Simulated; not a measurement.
**IrSe2 single point**

input.yaml

```yaml
crystal:
  lattice:
    - [6.00770855, 0.0, 0.0]
    - [0.0, 6.00770855, 0.0]
    - [0.0, 0.0, 6.00770855]
  atoms:
    - { symbol: Ir, position: [0.0, 0.0, 0.0] }
    - { symbol: Ir, position: [0.5, 0.0, 0.5] }
    - { symbol: Ir, position: [0.5, 0.5, 0.0] }
    - { symbol: Ir, position: [0.0, 0.5, 0.5] }
    - { symbol: Se, position: [0.382, 0.382, 0.382] }
    - { symbol: Se, position: [0.118, 0.618, 0.882] }
    - { symbol: Se, position: [0.882, 0.118, 0.618] }
    - { symbol: Se, position: [0.618, 0.882, 0.118] }
    - { symbol: Se, position: [0.618, 0.618, 0.618] }
    - { symbol: Se, position: [0.882, 0.382, 0.118] }
    - { symbol: Se, position: [0.118, 0.882, 0.382] }
    - { symbol: Se, position: [0.382, 0.118, 0.882] }
  symmetry: { tolerance: 0.0003 }
kpoints:
  mp_grid: { grid: [6, 6, 6], shift: [0, 0, 0] }
  band_path:
    path:
      - [0.0, 0.0, 0.0]
      - [0.0, 0.5, 0.0]
      - [0.5, 0.5, 0.0]
      - [0.0, 0.0, 0.0]
      - [0.5, 0.5, 0.5]
      - [0.0, 0.5, 0.0]
      - [0.5, 0.5, 0.5]
      - [0.5, 0.5, 0.0]
      - [0.5, 0.0, 0.0]
    npoints: 7
magnetization:
  spin_polarized: false
scf:
  occupations: { method: fermi_dirac }
  lower_state_search: "off"
  max_iter: 200
hamiltonian:
  pseudopotentials: { kind: paw }
  xc: r2scan
basis:
  ecutwfc: 500
  fft_grid_basis: typed
output:
  forces: true
  stress: true
  eigenvalues: true
  bader: true
  populations: true
  elf: true
  write_potential: true
  volumetric_format: npy
  dos:
    e_range: [-12, 8]
    de: 0.05
    projected: { site_lists: { Ir: [Ir], Se: [Se] } }
checkpoint:
  read: saved_state
```

The saved state is an earlier solution for the same cell, perhaps on another mesh. 

Parts of the output:

```
Pseudopotentials: kind: paw
Pseudopotential: Ir, paw, valence charge 17, recommended cutoff 500 eV (meta_gga), Ir.paw
Pseudopotential: Se, paw, valence charge 16, recommended cutoff 500 eV (meta_gga), Se.paw
Functional definition: r2SCAN
  exchange = r2scan_x(k0 = k0, k1 = k1, a1 = a1)
  correlation = r2scan_c
Crystal: 12 atoms, lattice volume = 216.834 Å³
Basis set: ecut = 500 eV, 5449 PW (Γ), exchange–correlation on 180×180×180 points (64 copies of the dense FFT grid, shifted against one another)
Bands: 118, of which v1, the nominal top of the filled ones, is band 98 counted from 1 (97 counted from 0)
Symmetry: 24 space group operations
Space group: Pa-3 (ITA 205), of the structure as read, at distance tolerance 1.8e-3 Å
k-points: 24 of 216
Initial density: read from a saved state, or passed on in memory by an earlier SCF of this step, an earlier step, the calling program or the single point that the run made first
Functional: x = r2scan, c = r2scan; τ floored in thin density (d = 2e-4 eV/Å³)
SCF iter   1: F=-91622.8798 eV  Δρ=1.65e-3  dr2=2.00e-3  dr2_τ=1.40e-3
SCF iter   2: F=-91622.8801 eV  Δρ=9.92e-4  dr2=8.80e-4  dr2_τ=1.61e-4
SCF iter   3: F=-91622.8802 eV  Δρ=1.81e-4  dr2=8.86e-5  dr2_τ=2.21e-5
SCF iter   4: F=-91622.8801 eV  Δρ=1.11e-4  dr2=1.55e-5  dr2_τ=2.42e-6
SCF iter   5: F=-91622.8801 eV  Δρ=1.91e-5  dr2=6.25e-7  dr2_τ=1.78e-7
SCF iter   6: F=-91622.8801 eV  Δρ=1.06e-5  dr2=1.24e-7  dr2_τ=3.12e-8
SCF iter   7: F=-91622.8801 eV  Δρ=3.59e-6  dr2=1.89e-8  dr2_τ=1.88e-9
Free energy (F): -91622.8801 eV
Harris-Foulkes:  -91622.8801 eV  (|F-HF|=2.03e-8)
Internal energy: -91622.6086 eV  (E = F + TS)
E sigma→0 (E₀):  -91622.7444 eV
Entropy (-TS):   -0.2715 eV (-22.624 meV/atom)
Fermi energy:    16.0807 eV
--- Forces (eV/Å), atoms counted from 1 ---
  atom   1  Ir     0.0000     0.0000     0.0000
  atom   2  Ir     0.0000     0.0000     0.0000
  atom   3  Ir     0.0000     0.0000     0.0000
  atom   4  Ir     0.0000     0.0000     0.0000
  atom   5  Se    -0.6509    -0.6509    -0.6509
  atom   6  Se     0.6509     0.6509    -0.6509
  atom   7  Se    -0.6509     0.6509     0.6509
  atom   8  Se     0.6509    -0.6509     0.6509
  atom   9  Se     0.6509     0.6509     0.6509
  atom  10  Se    -0.6509    -0.6509     0.6509
  atom  11  Se     0.6509    -0.6509    -0.6509
  atom  12  Se    -0.6509     0.6509    -0.6509
--- Stress (GPa, compression-positive) ---
        4.5634       0.0000       0.0000
        0.0000       4.5634       0.0000
        0.0000       0.0000       4.5634
  P = ⅓ Tr σ = 4.5634 GPa (45.634 kbar)
--- Löwdin populations: 12 sites ---
  site symbol       q [e]
     0     Ir     16.6894
     1     Ir     16.6894
     2     Ir     16.6894
     3     Ir     16.6894
     4     Se     16.0254
     5     Se     16.0254
     6     Se     16.0254
     7     Se     16.0254
     8     Se     16.0254
     9     Se     16.0254
    10     Se     16.0254
    11     Se     16.0254
  spilling = 0.0053 (of n_electrons = 196.0000)
```

Origin: a known structure type with other elements, at an estimated volume, so it need not be a known compound. Caveats: many states at the Fermi level without spin polarisation, so a magnetic state may lie lower.

Run time: the run behind this (12 atoms in its input) needed 3.5 min on one thread (processor not recorded). The program was a development build.
